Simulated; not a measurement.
## Does the structure type survive?

Method: DFT PBE, scalar-relativistic, plane waves, PAW. Settings: cutoff 420 eV, Γ-centred meshes no coarser than 0.19 Å⁻¹ for metals and 0.3 Å⁻¹ for insulators (2π included), Gaussian smearing.

Each formula is placed on the named type at a guessed volume, then cell and atoms relax at zero pressure without lowering the symmetry. Keeping the type says nothing about stability against other structures or lower symmetry. Neighbours of unlike kind are counted within 25 % of the shortest distance of their pair. The atoms listed around a site end at a clear gap in distance instead, so their number can differ.

Weakly bound directions are ill-defined at this level, which has no dispersion term. Spin–orbit coupling is left out.

Run without spin polarisation, though moments may exist and would change the cell: Ca2Br3.

Problem. Does SiHg keep the FeB type (Pnma, No. 62), with Si for Fe, Hg for B?

Solution. No, it ends in Cmcm (No. 63) with a = 4.878 Å, b = 10.089 Å, c = 3.831 Å. Around Si lie 2 Si at 2.38 Å and 2 Hg at 2.59 Å; around Hg lie 2 Si at 2.59 Å.

Problem. Does Zr2H3 keep the tetradymite type (R-3m, No. 166), with Zr for Bi, H for Te?

Solution. Yes: a = 3.150 Å, c = 22.774 Å. Zr is coordinated by 3 H at 2.10 Å and 3 H at 2.27 Å; H on Wyckoff site a (1 atom of the primitive cell) has 6 Zr at 2.27 Å; around H on Wyckoff site c (2 atoms of the primitive cell) lie 3 Zr at 2.10 Å.

Problem. Ca2Br3 on the tetradymite type (R-3m, No. 166), with Ca for Bi, Br for Te: does the type hold?

Solution. Yes: a = 4.368 Å, c = 31.278 Å. Ca has 6 Br at 2.93–3.06 Å; Br on Wyckoff site a (1 atom of the primitive cell) is coordinated by 6 Ca at 3.06 Å; Br on Wyckoff site c (2 atoms of the primitive cell) has 3 Ca at 2.93 Å.

Problem. Does Te2As keep the AlB2 type (P6/mmm, No. 191), with As for Al, Te for B?

Solution. Only loosely: the neighbours of unlike kind stay the same, but the proportions of the cell change a good deal: a = 5.414 Å, c = 3.087 Å. Te is coordinated by 5 Te at 3.09–3.13 Å and 6 As at 3.49 Å; As is coordinated by 2 As at 3.09 Å and 12 Te at 3.49 Å.

Cost: 4 runs of about 17 core-minutes in all, on Intel Xeon 6975P-C (Granite Rapids), Intel Xeon Platinum 8259CL (Skylake/Cascade Lake), Arm Neoverse V1 (shared hosts).